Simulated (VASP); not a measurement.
Set up this calculation in VASP 6.6.1, as the native input.

| Property | Result |
| --- | --- |
| Task | relaxation of the atoms |
| Functional | PBE |
| Potentials or basis | VASP PAW PBE potentials, release 64 (Na_pv, F) |
| Cutoff | 520 eV |
| k mesh | 8 × 6 × 1 |
| Occupations | gaussian, width 0.03 eV |
| Spin | no spin polarisation |
| Dipole correction | yes |
| Further INCAR settings | ALGO = Normal; EDIFF = 1e-06; IBRION = 2; EDIFFG = -0.01; NSW = 90 |

The structure of NaF lies in POSCAR:

```
NaF
1.0
    3.3190602400      0.0000000000      0.0000000000
    0.0000000000      4.6938600000      0.0000000000
    0.0000000000      0.0000000000     30.5952788900
Na F
11 11
Direct
    0.0000000000      0.0000000000      0.2287934700
    0.5000000000      0.5000000000      0.2830364300
    0.0000000000      0.0000000000      0.3372760800
    0.5000000000      0.5000000000      0.3915190400
    0.0000000000      0.0000000000      0.4457586900
    0.5000000000      0.5000000000      0.5000016600
    1.0000000000      0.0000000000      0.5542413100
    0.5000000000      0.5000000000      0.6084842700
    0.0000000000      0.0000000000      0.6627239200
    0.5000000000      0.5000000000      0.7169668800
    0.0000000000      0.0000000000      0.7712065300
    0.0000000000      0.5000000000      0.2287934700
    0.5000000000      0.0000000000      0.2830364300
    0.0000000000      0.5000000000      0.3372760800
    0.5000000000      0.0000000000      0.3915190400
    0.0000000000      0.5000000000      0.4457586900
    0.5000000000      0.0000000000      0.5000016600
    1.0000000000      0.5000000000      0.5542413100
    0.5000000000      0.0000000000      0.6084842700
    0.0000000000      0.5000000000      0.6627239200
    0.5000000000      0.0000000000      0.7169668800
    0.0000000000      0.5000000000      0.7712065300
```

The cell was built by a generator and needn't be a form met in nature.

These files were run (other wordings do the same):

INCAR

```
PREC = Accurate
ENCUT = 520
EDIFF = 1E-6
ISMEAR = 0
SIGMA = 0.03
LREAL = False
LASPH = True
NELM = 120
ALGO = Normal
ISIF = 2
LWAVE = False
LCHARG = False
LDIPOL = True
IDIPOL = 3
DIPOL = 0.5 0.5 0.500
GGA = PE
IBRION = 2
NSW = 90
EDIFFG = -0.01
KPAR = 8
```

KPOINTS

```
regular mesh
0
Gamma
  8 6 1
```

Potentials or basis: VASP PAW PBE potentials, release 64 (Na_pv, F).

Command:

```sh
$ cat potpaw_PBE.64/Na_pv/POTCAR potpaw_PBE.64/F/POTCAR > POTCAR
$ mpirun -np 8 vasp_std > vasp.out
```

Results of the run:

| Item | Value |
| --- | --- |
| Energy gained by relaxing | 2.7 meV/atom |
| Ionic steps | 13 |
| Largest force after relaxing | 0.006 eV/Å |
| Band gap on the k mesh | 4.85 eV, direct |

Wall time 37 min on 8 MPI ranks on AMD EPYC 7R13 Processor (Zen 3) (shared host), peak memory 0.95 GiB a rank.
